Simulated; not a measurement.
# GdMg (CsCl type): zero-pressure volume and bulk modulus with rPW86-PBE + rVV10

One table from this session's results is given with a row withheld; the runs are named, their logs left out.

Computed with an electronic-structure code (DFT rPW86-PBE + rVV10 with U = 6 eV on Gd 4f, scalar-relativistic, plane waves, PAW, unless a step's input says otherwise).

2 further runs of the same task are left out: 1 that didn't finish, 1 set aside as unsound or not needed.

**The starting structure**

It takes space group Pm-3m (No. 221, cubic). The conventional cell has a = 3.824 Å, b = 3.824 Å, c = 3.824 Å, α = 90.00°, β = 90.00°, γ = 90.00°. Gd (site symmetry m-3m) has 8 Mg at 3.31 Å as nearest neighbours. Mg (site symmetry m-3m) has 8 Gd at 3.31 Å as nearest neighbours.

Coordinates:

```
CELL_PARAMETERS angstrom
3.82400 0.00000 0.00000
0.00000 3.82400 0.00000
0.00000 0.00000 3.82400
ATOMIC_POSITIONS crystal
Gd 0.00000 0.00000 0.00000
Mg 0.50000 0.50000 0.50000
```

This cell comes from an earlier session at PBE+U (U_eff = 6 eV on Gd 4f): 27.959 Å³/atom at 0.19 GPa, on a 8×8×8 mesh, metallic, moments in the atoms' spheres Gd 7.38; Mg 0.06 μB.

The first run:

File input.yaml:

```yaml
crystal:
  lattice:
    - [3.8239986272, 0.0, 0.0]
    - [0.0, 3.8239986272, 0.0]
    - [0.0, 0.0, 3.8239986272]
  atoms:
    - { symbol: Gd, position: [0.0, 0.0, 0.0], spin: 8.12 }
    - { symbol: Mg, position: [0.5, 0.5, 0.5] }
basis:
  ecutwfc: 420
  ecutrho_ratio: 4
kpoints:
  mp_grid: { grid: [8, 8, 8] }
hamiltonian:
  xc: { exchange: rpw86, correlation: pbe }
  dispersion: rvv10
  hubbard: { sites: [{ species: Gd, l: f, u_eff: 6.0 }] }
scf:
  occupations: { method: gaussian, width: 0.05 }
  lower_state_search: "off"
output:
  forces: true
  stress: true
  eigenvalues: true
  populations: true
  hubbard: { sites: [{ species: Gd, l: f }] }
magnetization:
  spin_polarized: true
checkpoint:
  read: start.run
  write: ck
  compress: false
  write_wavefunctions: false
  write_every: 100000
```

start.run holds the state of a PBE+U run on this cell.

Launch:

```bash
$ dft run input.yaml --threads 4 --pin off --max-ram 6144MiB --backend cpu --events-out ev --progress --plain --runs-dir out
```

Among the steps run: At the given cell; Stepping to 27.847 Å³/atom; Stepping to 27.664 Å³/atom; Volume × 0.98 of the new zero; Volume × 1.02 of the new zero; Volume × 0.96 of the new zero; Volume × 1.04 of the new zero.

One table of the session follows, with a row left open; its other results are not shown here.

It belongs to the step «Energy and pressure against volume». 

```
volume (Å³/atom)  energy (meV/atom)  pressure (GPa)
          26.558               6.27            1.86
          27.111               1.51            0.89
          27.664               0.00            0.00
          28.218                  ?               ?
          28.771               5.46           -1.55
```

**Question.** Estimate the row for volume (Å³/atom) = 28.218.

Worked estimate for «energy (meV/atom)». A straight line through the neighbours (27.664, 0.00) and (28.771, 5.46) gives 0.00 + (5.46 − 0.00) × (28.218 − 27.664) / (28.771 − 27.664) = 2.73; a parabola fitted to 3 rows on both sides gives 1.32.

As computed: energy (meV/atom): 1.38; pressure (GPa): -0.81. In «energy (meV/atom)» the line misses by +1.35 and the parabola by -0.06.

To keep in mind: Warnings in the runs' records: filled band counts differ across k points.

Time and hardware: 8 of the runs behind this (inputs of 2 atoms) needed 2.4 to 3.9 s of wall time each (median 3.7 s), on 4 threads of Arm Neoverse V1. Among them: PBE+U single point, 2.4 s. The hosts were shared, and the program was a development build.
